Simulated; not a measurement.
The calculation used an electronic-structure code, DFT PBE, scalar-relativistic, plane waves, PAW, and for the lanthanide a 4f-in-core norm-conserving potential. All cells share a 630 eV cutoff and Γ-centred k meshes spaced at most about 0.3 Å⁻¹ (about 0.25 or finer for metals, 2π included). No spin polarisation in the final relaxations.

All energies are static (0 K, no zero-point motion).

Compare these two cells of DySb, each relaxed at this level.

A.

```yaml
crystal:
  lattice:
    - [3.78804, 0.00000, 0.00000]
    - [0.00000, 3.78804, 0.00000]
    - [0.00000, 0.00000, 3.78804]
  atoms:
    - { symbol: Dy, position: [0.50000, 0.50000, 0.50000] }
    - { symbol: Sb, position: [0.00000, 0.00000, 0.00000] }
```

B.

```yaml
crystal:
  lattice:
    - [4.26675, 0.00000, 0.00000]
    - [-2.13338, 3.69512, 0.00000]
    - [0.00000, 0.00000, 3.88704]
  atoms:
    - { symbol: Dy, position: [0.33333, 0.66667, 0.50000] }
    - { symbol: Sb, position: [0.66667, 0.33333, 0.00000] }
```

Question: Which form is favoured at zero pressure, and by what margin per atom?

Answer: B is lower, by 109 meV/atom. A has the caesium chloride type, space group Pm-3m (No. 221), 27.2 Å³/atom and no gap on its mesh; B has the tungsten carbide type, space group P-6m2 (No. 187), 30.6 Å³/atom and no gap. Counting Sb atoms around Dy (those within 1.25 times the shortest such distance or 1.15 times the sum of covalent radii, 1.27 where that leaves under three), A has Dy 8 and B has Dy 6. The lower one is the more open, so pressure narrows the difference. Both come from invented guesses. A third cell relaxed alike, in Fm-3m, lies 237 meV/atom below the lower of the two. The part of the Crystallography Open Database at hand lists DySb in space group No. 225; sharing a group (Fm-3m) doesn't make a cell the listed structure.

Spin–orbit coupling, which can matter for Sb, is left out. The zero gap of P-6m2 may come from the functional, which often closes small gaps, or the cell may be a true semimetal. Cells relaxed within their symmetry can be saddle points.

The lanthanide is trivalent by construction, without f bands, f moments or other valences.

Run times: 3 of the runs behind this (PBE cell relaxation; inputs of 2 atoms) took 44 s to 7.1 min of wall time each, on one thread of Arm Neoverse V1. Launch command: `dft run input.yaml --threads 1 --pin off --max-ram 2560MiB --backend cpu --events-out ev --progress --plain --runs-dir out`. The hosts were shared, and the program was a development build.
